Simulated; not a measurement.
Theory: DFT PBE, scalar-relativistic, plane waves, PAW. Settings: cutoff 420 eV, Γ-centred meshes spaced at most about 0.3 Å⁻¹, and about 0.25 Å⁻¹ or finer for metals (2π included), Gaussian smearing. Spin is collinear in cells that carry moments; the others ran without spin or lost their moments.

Temperature and zero-point effects are left out.

Two relaxed structures of Yb3LuTi:

A. (no moments)

```
Yb Lu Ti
1.0
     5.38044    0.00000    0.00000
     0.00000    5.38044    0.00000
     0.00000    0.00000    5.38044
Yb Lu Ti
3 1 1
Direct
  0.50000 0.50000 0.00000
  0.00000 0.50000 0.50000
  0.50000 0.00000 0.50000
  0.00000 0.00000 0.00000
  0.50000 0.50000 0.50000
```

B. (parallel moments up to 2.0 μB, with smaller opposite ones on Lu and Yb)

```
Yb Lu Ti
1.0
     5.63549    0.00000    0.00000
     0.00000    5.63549    0.00000
     0.00000    0.00000    5.63549
Yb Lu Ti
3 1 1
Cartesian
  2.8177 2.8177 0.0000
  0.0000 2.8177 2.8177
  2.8177 0.0000 2.8177
  2.8177 2.8177 2.8177
  0.0000 0.0000 0.0000
```

Question: Which arrangement of the elements on these sites is preferred, and by what margin?

Answer: A is lower, by 0.65 eV/atom. The two share one framework of sites and differ in which element sits where. A has the antiperovskite type, space group Pm-3m (No. 221), 31.2 Å³/atom and no gap on its mesh; B has the antiperovskite type, space group Pm-3m (No. 221), 35.8 Å³/atom and no gap. Counting all near atoms (those within 1.25 times the shortest distance at each site; a plus sign parts nearer from farther groups), A has Yb 2, Lu 12+8, Ti 6 and B has Yb 2, Lu 6, Ti 12+8. Their magnetic states differ too. The denser one is the lower, and pressure would at first widen the difference. Even the lower one lies +0.59 eV/atom against the reference forms of the elements (uncorrected), so neither is stable at this level. In A, around Yb lie 2 Ti at 2.69 Å, 4 Lu at 3.80 Å and 8 Yb at 3.80 Å; Lu is surrounded by 12 Yb at 3.80 Å; Ti is surrounded by 6 Yb at 2.69 Å. In B, Yb is surrounded by 2 Lu at 2.82 Å, 4 Ti at 3.98 Å and 8 Yb at 3.98 Å; Lu has 6 Yb at 2.82 Å; Ti has 12 Yb at 3.98 Å. Both come from invented guesses. The lowest form computed isn't among them: it has space group P4mm (No. 99), 30.6 Å³/atom and lies 24 meV/atom below the best shown.

The 4f shell of Yb is treated without a Hubbard U. Another magnetic order may lie lower.
